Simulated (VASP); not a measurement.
SrNbO3:

```
Sr Nb O
1.0
     4.06969    0.00000    0.00000
     0.00000    4.06969    0.00000
     0.00000    0.00000    4.06969
Sr Nb O
1 1 3
Direct
  0.50000 0.50000 0.50000
  0.00000 0.00000 0.00000
  0.50000 0.00000 0.00000
  0.00000 0.50000 0.00000
  0.00000 0.00000 0.50000
```

The cell was built by a generator and needn't be a form met in nature.

- Program: VASP 6.6.1
- Task: relaxation of cell and atoms
- Functional: PBEsol
- Potentials or basis: VASP PAW PBE potentials, release 64 (Sr_sv, Nb_sv, O)
- Cutoff: 600 eV
- k mesh: 8 × 8 × 8
- Occupations: gaussian, width 0.03 eV
- Spin: no spin polarisation

At the start: pressure -6.8 GPa; volume 13.48 Å³/atom.

Question: Where does the relaxation end?

Answer: Over 3 steps the energy falls by 11.4 meV/atom and the volume is 12.97 Å³/atom (-3.8 %); space group Pm-3m (No. 221, to 0.05 Å).

Step by step:
```csv
step,energy change (eV),largest force (eV/Å),pressure (GPa),volume (Å³)
1,0.0000,0.0000,-6.78,67.40
2,0.0217,0.0000,9.31,61.99
3,-0.0569,0.0000,-0.07,64.83
```

Final structure:
```xyz
5
Lattice="4.0173 0.0000 0.0000 0.0000 4.0173 0.0000 0.0000 0.0000 4.0173" Properties=species:S:1:pos:R:3 pbc="T T T"
Sr    2.0087    2.0087    2.0087
Nb    0.0000    0.0000    0.0000
O     2.0087    0.0000    0.0000
O     0.0000    2.0087    0.0000
O     0.0000    0.0000    2.0087
```

Caveat: the PAW data sets were made with another functional, which shifts forces and pressure a little; an odd number of electrons without spin polarisation forces a metal; a magnetic or distorted state may lie lower.

Time and hardware: the PBEsol cell relaxation behind this (5 atoms in its input) took 69 s (wall time) on 2 MPI ranks of AMD EPYC 9R45 (Zen 5). The command was `mpirun -np 2 vasp_std > vasp.out`. The host was shared with other jobs, which can slow a run.
